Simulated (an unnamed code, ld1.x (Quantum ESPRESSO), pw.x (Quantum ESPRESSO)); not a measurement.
Equation-of-state test of one TM potential (boron)

boron (B), norm-conserving Troullier–Martins (Kleinman–Bylander form), made with ld1.x (Quantum ESPRESSO) 7.5 (PBE, scalar-relativistic). Core [He], reference 2s2 2p1. Waves: 2s (bound): rc 1.25 bohr; 2p (bound): rc 1.95 bohr; 3d channel at 0.05 Ry: rc 1.95 bohr. Local part: all-electron potential smoothed inside 1.25 bohr (lloc = -2). Core correction: none.

Crystal test: sc B in pw.x 7.5, no spin, 17³ k-points, Fermi–Dirac smearing 0.01 Ry, cutoffs 70/280 Ry. The reference is all-electron LAPW (unnamed code) with the same functional, mesh and smearing; V0 and B0 come from Birch–Murnaghan fits to the pressures at five volumes. Errors are pseudo minus all-electron; Δ is the rms difference of the E(V) curves that follow from these fits, minima aligned, over ±6 % about the mean V0. Mesh and smearing are coarse, so the numbers serve the comparison and aren't converged zero-temperature values; the lattice is a test structure that the element need not adopt.

```json
{"V (Å³/atom)": "6.385", "P all-electron (GPa)": "12.58", "P pseudo (GPa)": "9.55"}
{"V (Å³/atom)": "6.553", "P all-electron (GPa)": "5.67", "P pseudo (GPa)": "2.94"}
{"V (Å³/atom)": "6.721", "P all-electron (GPa)": "-0.49", "P pseudo (GPa)": "-2.94"}
{"V (Å³/atom)": "6.889", "P all-electron (GPa)": "-5.97", "P pseudo (GPa)": "-8.18"}
{"V (Å³/atom)": "7.057", "P all-electron (GPa)": "-10.85", "P pseudo (GPa)": "-12.85"}
```

All-electron: a0 = 1.886 Å (V0 = 6.71 Å³/atom), B0 = 233.9 GPa.

Pseudopotential: mean pressure error (GPa): -2.49; a0 (Å): 1.879; a0 error (%): -0.36; B0 error (%): -0.6; Δ (meV/atom): 3.7. The largest radius (1.95 bohr) exceeds half the bond length (1.78 bohr), so the spheres overlap, which is one possible source of error among others.

At the middle volume, how do free energy and pressure move when the wave cutoff is lowered (ecutrho kept at four times it)?

| cutoff (Ry) | shift of F (meV/atom) | shift of P (GPa) |
| --- | --- | --- |
| 32 | +21.4 | -0.10 |
| 42 | +18.4 | -0.13 |
| 56 | +5.6 | -0.40 |

Input at the middle volume:

```
&control
  calculation='scf', prefix='x', pseudo_dir='./', outdir='./tmp', tstress=.true., disk_io='low'
/
&system
  ibrav=0, nat=1, ntyp=1, ecutwfc=70, ecutrho=280, nbnd=8,
  occupations='smearing', smearing='fd', degauss=0.01
/
&electrons
  conv_thr=1e-09, mixing_beta=0.4, electron_maxstep=70
/
ATOMIC_SPECIES
B 1.0 B.UPF
CELL_PARAMETERS angstrom
  1.88717119 0.00000000 0.00000000
  0.00000000 1.88717119 0.00000000
  0.00000000 0.00000000 1.88717119
ATOMIC_POSITIONS crystal
B 0.0000 0.0000 0.0000
K_POINTS automatic
17 17 17 0 0 0
```

```bash
pw.x < B.scf.in > B.scf.out
```

Lines of the output:

```
Message from routine setup:
     using ibrav=0 with symmetry is DISCOURAGED, use correct ibrav instead
     lattice parameter (alat)  =       3.5662  a.u.
     unit-cell volume          =      45.3556 (a.u.)^3
     number of electrons       =         3.00
     number of Kohn-Sham states=            8
     kinetic-energy cutoff     =      70.0000  Ry
     charge density cutoff     =     280.0000  Ry
     scf convergence threshold =      1.0E-09
     Exchange-correlation= PBE
     number of k points=   165  Fermi-Dirac smearing, width (Ry)=  0.0100
     iteration #  1     ecut=    70.00 Ry     beta= 0.40
     total energy              =      -5.59095486 Ry
     estimated scf accuracy    <       0.00264457 Ry
     iteration #  2     ecut=    70.00 Ry     beta= 0.40
     total energy              =      -5.59116905 Ry
     estimated scf accuracy    <       0.00087203 Ry
     iteration #  3     ecut=    70.00 Ry     beta= 0.40
     total energy              =      -5.59120066 Ry
     estimated scf accuracy    <       0.00000316 Ry
     iteration #  4     ecut=    70.00 Ry     beta= 0.40
     total energy              =      -5.59120112 Ry
     estimated scf accuracy    <       0.00000013 Ry
     iteration #  5     ecut=    70.00 Ry     beta= 0.40
     the Fermi energy is    10.3195 ev
!    total energy              =      -5.59120113 Ry
     estimated scf accuracy    <          4.8E-10 Ry
     smearing contrib. (-TS)   =      -0.00136802 Ry
     The total energy is F=E-TS. E is the sum of the following terms:
     one-electron contribution =       3.63928667 Ry
     hartree contribution      =       0.07474856 Ry
     xc contribution           =      -2.14346945 Ry
     ewald contribution        =      -7.16039889 Ry
     convergence has been achieved in   5 iterations
          total   stress  (Ry/bohr**3)                   (kbar)     P=      -29.45
```

The run at the middle volume (165 k-points, 5 iterations) took about 2.9 s on one core of a shared host (Neoverse-V1, 32 threads, 247 GiB, load 13).
